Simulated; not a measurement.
Theory: DFT PBE, scalar-relativistic, plane waves, PAW. Cutoff 420 eV, Γ-centred 12×12×4 mesh (8-atom cell), Gaussian smearing of 0.02 eV, no spin polarisation.

Formation energies are uncorrected and count from the elements' standard states at the same level.

**Question.** Find a candidate trigonal narrow-gap semiconductor that holds Mg and 2 more elements, with a gap near 0.4 eV, a formation energy near −0.68 eV/atom and a density near 5.29 g/cm³, in a cell of 8 atoms. Its symmetry should be P-3m1 (No. 164).

**Answer.** Mg3CdTe4, space group P-3m1 (No. 164). Mg on a site of symmetry -3m has 6 Te at 3.00 Å and 2 Mg at 3.43 Å; around Mg on a site of symmetry 3m lie 6 Te at 2.99–3.01 Å, 1 Mg at 3.43 Å and 1 Cd at 3.49 Å; Cd is surrounded by 6 Te at 3.05 Å and 2 Mg at 3.49 Å; Te on its first site has 6 Mg at 3.00–3.01 Å; 1 more site not described.

```cif
data_structure
_symmetry_space_group_name_H-M 'P-3m1'
_symmetry_Int_Tables_number 164
_cell_length_a 4.2681
_cell_length_b 4.2681
_cell_length_c 13.8543
_cell_angle_alpha 90.000
_cell_angle_beta 90.000
_cell_angle_gamma 120.000
_cell_volume 218.56
loop_
_atom_site_label
_atom_site_type_symbol
_atom_site_symmetry_multiplicity
_atom_site_Wyckoff_symbol
_atom_site_fract_x
_atom_site_fract_y
_atom_site_fract_z
_atom_site_occupancy
Mg1 Mg 1 a 0.00000 0.00000 0.00000 1
Mg2 Mg 2 c 0.00000 0.00000 0.75221 1
Cd1 Cd 1 b 0.00000 0.00000 0.50000 1
Te1 Te 2 d 0.33333 0.66667 0.87641 1
Te2 Te 2 d 0.33333 0.66667 0.36979 1
```

* Volume per atom: 27.32 Å³
* Density: 5.29 g/cm³
* Formation energy: −0.684 eV/atom
* Gap on the 12×12×4 mesh of the 8-atom cell: 0.38 eV

It was reached by relaxing an invented guess, and it needn't be the stable form of this composition. The answer needn't be unique; the calculation gave this one.

These runs have no spin–orbit coupling, which can matter for Te. Kohn–Sham gaps at this level usually fall short of measured ones. The missing spin–orbit coupling can work the other way here. The reference form of Te is held partly by dispersion forces, which this level lacks. Small gaps are read on the mesh alone, and bands can cross between its points. A structure relaxed within its symmetry needn't be a true minimum. Another cell of Mg3CdTe4 relaxed alike, in P-4m2, lies 92 meV/atom lower, so this cell isn't the stable form at this level.

Wall times with 8 atoms in the input, where recorded: PBE single point, 4.9 s; PBE cell relaxation (2 runs), 63 s to 2.9 min each. They ran on one thread of Intel Xeon 6975P-C (Granite Rapids). Launch command: `dft run input.yaml --threads 1 --pin off --max-ram 2560MiB --backend cpu --events-out ev --progress --plain --runs-dir out`. The times give a sense of scale, and aren't a controlled comparison. The hosts were shared, and the program was a development build.
